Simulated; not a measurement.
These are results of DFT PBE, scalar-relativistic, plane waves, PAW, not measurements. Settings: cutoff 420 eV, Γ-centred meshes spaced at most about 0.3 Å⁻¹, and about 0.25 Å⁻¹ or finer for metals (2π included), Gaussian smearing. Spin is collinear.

All energies are static (0 K, no zero-point motion).

Two relaxed structures of ScFeC6N6:

1. (parallel moments up to 0.8 μB)

```yaml
crystal:
  lattice:
    - [0.00000, 5.25934, 5.25934]
    - [5.25934, 0.00000, 5.25934]
    - [5.25934, 5.25934, 0.00000]
  atoms:
    - { symbol: Sc, position: [0.50000, 0.50000, 0.50000] }
    - { symbol: Fe, position: [0.00000, 0.00000, 0.00000] }
    - { symbol: C, position: [0.81958, 0.18042, 0.18042] }
    - { symbol: C, position: [0.18042, 0.81958, 0.18042] }
    - { symbol: C, position: [0.18042, 0.18042, 0.81958] }
    - { symbol: C, position: [0.18042, 0.81958, 0.81958] }
    - { symbol: C, position: [0.81958, 0.18042, 0.81958] }
    - { symbol: C, position: [0.81958, 0.81958, 0.18042] }
    - { symbol: N, position: [0.70840, 0.29160, 0.29160] }
    - { symbol: N, position: [0.29160, 0.70840, 0.29160] }
    - { symbol: N, position: [0.29160, 0.29160, 0.70840] }
    - { symbol: N, position: [0.29160, 0.70840, 0.70840] }
    - { symbol: N, position: [0.70840, 0.29160, 0.70840] }
    - { symbol: N, position: [0.70840, 0.70840, 0.29160] }
```

2. (parallel moments up to 3.9 μB)

```yaml
crystal:
  lattice:
    - [0.00000, 5.56991, 5.56991]
    - [5.56991, 0.00000, 5.56991]
    - [5.56991, 5.56991, 0.00000]
  atoms:
    - { symbol: Sc, position: [0.00000, 0.00000, 0.00000] }
    - { symbol: Fe, position: [0.50000, 0.50000, 0.50000] }
    - { symbol: C, position: [0.79107, 0.20893, 0.20893] }
    - { symbol: C, position: [0.20893, 0.79107, 0.20893] }
    - { symbol: C, position: [0.20893, 0.20893, 0.79107] }
    - { symbol: C, position: [0.20893, 0.79107, 0.79107] }
    - { symbol: C, position: [0.79107, 0.20893, 0.79107] }
    - { symbol: C, position: [0.79107, 0.79107, 0.20893] }
    - { symbol: N, position: [0.68626, 0.31374, 0.31374] }
    - { symbol: N, position: [0.31374, 0.68626, 0.31374] }
    - { symbol: N, position: [0.31374, 0.31374, 0.68626] }
    - { symbol: N, position: [0.31374, 0.68626, 0.68626] }
    - { symbol: N, position: [0.68626, 0.31374, 0.68626] }
    - { symbol: N, position: [0.68626, 0.68626, 0.31374] }
```

**Question.** Which arrangement of the elements on these sites is preferred, and by what margin?

**Answer.** Cell 1 is lower, by 0.34 eV/atom. The two share one framework of sites and differ in which element sits where. Cell 1 has space group Fm-3m (No. 225), 20.8 Å³/atom and no gap on its mesh; cell 2 has space group Fm-3m (No. 225), 24.7 Å³/atom and a gap of 0.70 eV. The shortest distance is 1.17 Å (C–N) in cell 1 and 1.17 Å (C–N) in cell 2. The denser one is the lower, and pressure would at first widen the difference. In cell 1, around Sc lie 6 N at 2.19 Å; around Fe lie 6 C at 1.90 Å; C has 1 N at 1.17 Å and 1 Fe at 1.90 Å; around N lie 1 C at 1.17 Å and 1 Sc at 2.19 Å. In cell 2, Sc has 6 C at 2.33 Å; Fe has 6 N at 2.07 Å; C has 1 N at 1.17 Å and 1 Sc at 2.33 Å; N is surrounded by 1 C at 1.17 Å and 1 Fe at 2.07 Å. Both come from invented guesses.

Kohn–Sham gaps at this level usually fall short of measured ones. In such compounds of Fe a zero gap at this level may well be an artefact, since no Hubbard U is applied. Another magnetic order may lie lower. Cells relaxed within their symmetry can be saddle points.
